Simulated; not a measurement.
## Field gradients at the nuclei in LiNbO3 at a changed volume

The cell is a COD entry, relaxed with PBE at fixed cell and then changed (volume scaled by 1.06, ions relaxed).

Space group R3c:H (No. 161); a = 5.2512, c = 14.1372 Å, γ = 120.00°.

| site | Wyckoff | site symmetry | x | y | z |
| --- | --- | --- | --- | --- | --- |
| Li | 6a | 3. | 0.0000 | 0.0000 | 0.7231 |
| Nb | 6a | 3. | 0.0000 | 0.0000 | 0.0035 |
| O | 18b | 1 | 0.6736 | 0.7189 | 0.6080 |

One atom of each set is listed; the run and its k-mesh use a cell of 10 atoms with edges of 5.60, 5.60, 5.60 Å.

All values are calculated (DFT, PBE, plane waves and PAW, scalar-relativistic, 420 eV cutoff, Γ-centred 7×7×7 k-points, Fermi–Dirac smearing 0.02 eV), not measured.

Conventions: |V_zz| ≥ |V_yy| ≥ |V_xx|, η = (V_xx − V_yy)/V_zz, C_Q = eQV_zz/h.

⁷Li: I = 3/2, Q = -40.10 mb; Nb-93: I = 9/2, Q = -320.0 mb; ¹⁷O: I = 5/2, Q = -25.58 mb. Nuclear quadrupole moments: year-2017 set (Pyykkö).

**Question.** What field gradients does the calculation give at each kind of site?

**Answer.** 

```
site  atoms                                                    first shell  V_xx, V_yy, V_zz (10²¹ V/m²)     η  C_Q (MHz)
  Li      2                                             6 O at 2.14–2.29 Å         -0.027, -0.027, 0.054  0.00     -0.052
  Nb      2                                             6 O at 1.88–2.18 Å            -1.60, -1.60, 3.20  0.00      -24.7
   O      6  2 Nb at 1.88–2.18 Å, 2 Li at 2.14–2.29 Å; also 1 Li at 3.33 Å           -0.093, -1.94, 2.03  0.91      -1.26
```

An axis of threefold or higher order runs through Li and Nb, so V_zz lies along it and η is zero.

Without spin–orbit coupling (the program notes it for Nb) the gradients can shift by some per cent, and by up to a factor of two, as the program warns. With these PAW files V_zz is typically within 2 to 3 % of all-electron values, but misses above 10 % occur on Li.

The relaxation (5 steps) took 27 s of wall time (94 s of CPU time) and 0.65 GiB at its peak, on 4 threads of Intel Xeon Platinum 8259CL CPU @ 2.50GHz (Skylake/Cascade Lake) (x86_64; 16 cores open to the job, memory cap 8.0 GiB, no GPU), a shared host with a load of 0.6 a core.
